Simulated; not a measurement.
Theory: DFT PBE, scalar-relativistic, plane waves, PAW. Several structures of ScAlN₂ were relaxed, and the powder pattern of one of them was computed from 10° to 70° in 2θ (λ = 1.5406 Å; lines under 1 % are left out).

Cu Kα1 powder pattern (kinematic, no thermal factors).
2θ (°) (relative intensity): 17.05 (13), 30.89 (91), 34.49 (54), 35.49 (100), 46.97 (39), 54.94 (52), 57.96 (2), 62.44 (39), 64.37 (8), 66.51 (38), 67.13 (15)

Problem. Which structure gives it?
A.

```
Sc Al N
1.0
     3.33975    0.00000    0.00000
    -1.66988    2.89231    0.00000
     0.00000    0.00000    5.19674
Sc Al N
1 1 2
Cartesian
  0.0000 0.0000 2.5389
  1.6699 0.9641 0.0065
  1.6699 0.9641 1.8989
  0.0000 0.0000 4.7019
```

B.

```
Sc Al N
1.0
     3.27768    0.00000    0.00000
     0.00000    3.27768    0.00000
     0.00000    0.00000    4.67976
Sc Al N
1 1 2
Cartesian
  0.0000 0.0000 0.0000
  1.6388 1.6388 2.3399
  1.6388 0.0000 1.2892
  0.0000 1.6388 3.3905
```

C.

```
Sc Al N
1.0
     1.52766    0.88199    4.93611
    -1.52766    0.88199    4.93611
     0.00000   -1.76399    4.93611
Sc Al N
1 1 2
Direct
  0.00000 0.00000 0.00000
  0.50000 0.50000 0.50000
  0.24356 0.24356 0.24356
  0.75644 0.75644 0.75644
```

Solution. A. Its strongest line, at 2θ = 35.49°, has d = λ/(2 sin θ) = 2.527 Å and is the (1 0 1) reflection of the conventional P3m1 cell with a = 3.340 Å, c = 5.197 Å. The others have their strongest lines at 33.3° (B); 41.9° (C).

The cells needn't be stable.
